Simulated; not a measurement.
# ZnSe and its competing phases

These are results of DFT PBE, scalar-relativistic, plane waves, PAW, not measurements. All cells share a 420 eV cutoff and Γ-centred k meshes spaced at most about 0.3 Å⁻¹ (2π included). No spin polarisation.

The zero of energy is the elements' standard structures at the same level; no fitted shifts are applied.

These are static total energies at zero pressure. The reference form of Se is held partly by dispersion forces, which this level lacks.

The competitors are the elements and 2 reference phases of this chemical system (from databases or known types: ZnSe, ZnSe2), relaxed at the same level; other known phases may be missing.

The candidate was reached from: 4-connected net, two elements alternating.

```
Zn Se
1.0
     6.39506    0.00000    0.00000
    -3.19753    5.53828    0.00000
     0.00000    0.00000    3.90126
Zn Se
3 3
Direct
  0.61345 0.61345 0.00000
  0.38655 0.00000 0.33333
  0.00000 0.38655 0.66667
  0.00000 0.63234 0.16667
  0.36766 0.36766 0.50000
  0.63234 0.00000 0.83333
```

Question: Is it stable, and against what?

Answer: Not the lowest form: another structure of the same formula lies lower. Its formation energy is -0.605 eV/atom. The lowest competing phase at this composition is this:

```json
{"phase": "ZnSe", "space group": "F-43m (No. 216)", "source": "Materials Project", "share of atoms": "1.0000", "ΔE_f (eV/atom)": "-0.713"}
```

The candidate lies 108 meV/atom above this phase (109 meV/atom from unrounded values). The candidate matches no cell in the subsets of the Crystallography Open Database and the Materials Project at hand. It is metastable at best. Whether it is a true minimum wasn't tested by phonons.
